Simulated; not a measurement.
Input

```yaml
crystal:
  lattice:
    - [2.5895201893, 0.0, 0.0]
    - [-1.2947600946, 2.2425902675, 0.0]
    - [0.0, 0.0, 4.1828507568]
  atoms:
    - { symbol: Co, position: [0.3333333333, 0.6666666667, 0.25], spin: -1.69 }
    - { symbol: Co, position: [0.6666666667, 0.3333333333, 0.75], spin: -1.69 }
hamiltonian:
  xc: pbe
  pseudopotentials:
    kind: paw
    paw:
      Co: "pseudopotentials/Co.paw"
basis:
  ecutwfc: 420
  fft_grid_basis: typed
kpoints:
  mp_grid: { grid: [24, 24, 13], shift: [0, 0, 0] }
magnetization:
  spin_polarized: true
scf:
  occupations: { method: fermi_dirac, width: 0.05 }
output:
  stress: true
```

Terminal output

```
Engine: dft, x86_64-unknown-linux-gnu
Pseudopotentials: kind: paw
Pseudopotential: Co, paw, valence charge 17, recommended cutoff 420 eV (normal) 
Functional definition: PBE
  parameter kappa = 0.804
  parameter beta = 0.06672455060314922
  exchange = pbe_x(kappa = kappa, mu = beta*pi^2/3)
  correlation = pbe_c(beta = beta)
Crystal: 2 atoms, lattice volume = 24.291 Å³
Basis set: ecut = 420 eV, 463 PW (Γ)
Bands: 23, of which v1, the nominal top of the filled ones, is band 17 counted from 1 (16 counted from 0)
Symmetry: 24 space group operations
Space group: P63/mmc (ITA 194), of the structure as read, at distance tolerance 2.9e-5 Å
Magnetic group: BNS 194.263 (UNI 1493), of the structure as read, at distance tolerance 2.9e-5 Å
k-points: 427 of 7488
Non-local potential: Co, projectors of the file, l = 0: 3, l = 1: 2, l = 2: 3, l = 3: 1
PAW form: soft (Blöchl's): semilocal exchange-correlation on the pseudo side does not see the compensation charge
PAW one-centre angular grid: Co, 590 points (default); XC on 64 Gauss nodes
Initial density: superposition of atomic densities (chi_scale 0.1, normalization cell)
Starting moments: Σ|m| = 3.38 μB on 2 of 2 sites
Initial wavefunctions: pseudopotential atomic-orbital guess
Functional: x = pbe(κ = 0.804, μ = 0.2195149727645171), c = pbe(β = 0.06672455060314922)
SCF iter   1: F=—  HF=-10251.574733 eV  |F-HF|=—  |Δ(HF+E_count)|=         —  Δρ=1.13e-1 (↑1.13e-1 ↓1.07e-2)  dr2=1.59e0  dr2_m=8.12e-1  M=-3.639 μB ∫|m|=3.814 μB  β_m=0.30  ethr=3.10e-3  ⟨swp⟩=5.5  Hψ=74261  notcnv=0
Mixer restart at iter 1: flushing history
SCF iter   2: F=—  HF=-10251.113552 eV  |F-HF|=—  |Δ(HF+E_count)|=   4.61e-1  Δρ=5.66e-2 (↑5.66e-2 ↓3.84e-2)  dr2=9.26e-2  dr2_m=4.94e-1  M=-3.631 μB ∫|m|=3.855 μB  β_m=0.45  ethr=3.10e-3  ⟨swp⟩=2.4  Hψ=34885  notcnv=0  defer=279
SCF iter   3: F=—  HF=-10251.815370 eV  |F-HF|=—  |Δ(HF+E_count)|=   7.02e-1  Δρ=2.31e-2 (↑2.31e-2 ↓8.22e-3)  dr2=3.56e-2  dr2_m=5.40e-2  M=-3.525 μB ∫|m|=3.830 μB  β_m=0.49  ethr=2.72e-4  ⟨swp⟩=2.4  Hψ=34856  notcnv=0  defer=279
SCF iter   4: F=—  HF=-10252.071484 eV  |F-HF|=—  |Δ(HF+E_count)|=   2.56e-1  Δρ=1.04e-2 (↑1.04e-2 ↓7.14e-3)  dr2=4.06e-2  dr2_m=2.13e-3  M=-3.425 μB ∫|m|=3.789 μB  β_m=0.74  ethr=1.05e-4  ⟨swp⟩=2.3  Hψ=33118  notcnv=0  defer=251
SCF iter   5: F=—  HF=-10252.138491 eV  |F-HF|=—  |Δ(HF+E_count)|=   6.70e-2  Δρ=5.73e-3 (↑2.29e-3 ↓5.73e-3)  dr2=9.17e-3  dr2_m=6.94e-4  M=-3.381 μB ∫|m|=3.761 μB  β_m=0.87  ethr=1.05e-4  ⟨swp⟩=2.1  Hψ=33418  notcnv=0  defer=251
SCF iter   6: F=—  HF=-10252.147272 eV  |F-HF|=—  |Δ(HF+E_count)|=   8.78e-3  Δρ=2.14e-3 (↑2.14e-3 ↓5.64e-4)  dr2=1.03e-3  dr2_m=1.49e-4  M=-3.365 μB ∫|m|=3.759 μB  β_m=0.81  ethr=2.70e-5  ⟨swp⟩=2.0  Hψ=38708  notcnv=0  defer=250
SCF iter   7: F=—  HF=-10252.147086 eV  |F-HF|=—  |Δ(HF+E_count)|=   1.86e-4  Δρ=7.52e-4 (↑7.52e-4 ↓1.04e-4)  dr2=9.64e-5  dr2_m=2.76e-5  M=-3.365 μB ∫|m|=3.760 μB  β_m=0.89  ethr=3.04e-6  ⟨swp⟩=1.5  Hψ=25139  notcnv=0  defer=239
SCF iter   8: F=—  HF=-10252.147069 eV  |F-HF|=—  |Δ(HF+E_count)|=   1.72e-5  Δρ=2.15e-4 (↑2.15e-4 ↓4.07e-5)  dr2=9.14e-6  dr2_m=2.13e-6  M=-3.365 μB ∫|m|=3.761 μB  β_m=0.95  ethr=2.84e-7  ⟨swp⟩=1.7  Hψ=23090  notcnv=0  defer=239
SCF iter   9: F=—  HF=-10252.147069 eV  |F-HF|=—  |Δ(HF+E_count)|=   2.64e-7  Δρ=2.76e-5 (↑2.76e-5 ↓5.10e-6)  dr2=9.41e-8  dr2_m=5.24e-8  M=-3.366 μB ∫|m|=3.761 μB  β_m=0.95  ethr=2.69e-8  ⟨swp⟩=2.1  Hψ=26757  notcnv=0  defer=239
SCF iter  10: F=—  HF=-10252.147069 eV  |F-HF|=—  |Δ(HF+E_count)|=   1.47e-8  Δρ=1.13e-6 (↑9.48e-7 ↓1.13e-6)  dr2=2.50e-10  dr2_m=6.75e-11  M=-3.366 μB ∫|m|=3.761 μB  β_m=0.88  ethr=2.77e-10  ⟨swp⟩=2.2  Hψ=32756  notcnv=0  defer=239
SCF iter  11: F=-10252.147069 eV  HF=-10252.147069 eV  |F-HF|=1.46e-11  |Δ(HF+E_count)|=  2.95e-10  Δρ=1.62e-7 (↑1.62e-7 ↓1.58e-7)  dr2=9.56e-12  dr2_m=8.54e-13  M=-3.366 μB ∫|m|=3.761 μB  ethr=1.00e-12  ⟨swp⟩=1.0  Hψ=50766  notcnv=0
SCF 1 converged in 11 iterations: F = -10252.147069 eV  dr2 = 9.56e-12
SCF converged after 11 iterations
Magnetization: -3.3655 μB (15.3172 up, 18.6828 down)
Absolute magnetization: 3.7619 μB (∫|ρ↑−ρ↓|, with the PAW one-centre terms)
Spin contamination: 0.0731 ħ² per cell (⟨S²⟩ above its minimum at these occupations)
Per-site moments (μB) at R_I (Å): [(-1.7720620611423892, 1.0604752501662222), (-1.7720620611423896, 1.0604752501662222)]
Free energy (F): -10252.147069 eV
Harris-Foulkes:  -10252.147069 eV  (|F-HF|=1.46e-11)
Internal energy: -10252.130589 eV  (E = F + TS)
E sigma→0 (E₀):  -10252.138829 eV
Entropy (-TS):   -0.016479 eV (-8.240 meV/atom)
Fermi energy:    16.317887 eV
--- Per-component energies (eV) ---
  E_band       = -564.711268
  E_kinetic    = 900.750508
  E_local      = -5984.511544  (includes V_loc(G=0)·N_el)
  E_nonlocal   = 909.543842
  E_hartree    = 2496.488249
  E_xc         = -315.522952
  E_vxc        = -406.975143  (∫ρ·V_xc dr)
  E_paw        = -3030.196995  (= ΣΔE_a)
  E_vpaw       = -976.495839  (= ΣTr[D̂ρ^β])
  E_aug_tail   = 0.000168  (compensation charges beyond the density's cutoff)
  E_ewald      = -5228.681865
  E_smearing   = -0.016479  (= −TS)
  E_closure    = 0.000000  (closes the sum)
  Σ components = -10252.147069   (vs F -10252.147069, Δ=0.00e0)
--- Stress (GPa, compression-positive) ---
      -18.665103       0.000000       0.000000
        0.000000     -18.665103       0.000000
        0.000000       0.000000     -17.955194
  P = ⅓ Tr σ = -18.4285 GPa (-184.285 kbar)
```

The PBE equation of state behind this (2 atoms in its input) took 45 s of wall time on one thread (processor not recorded). The program was a development build.
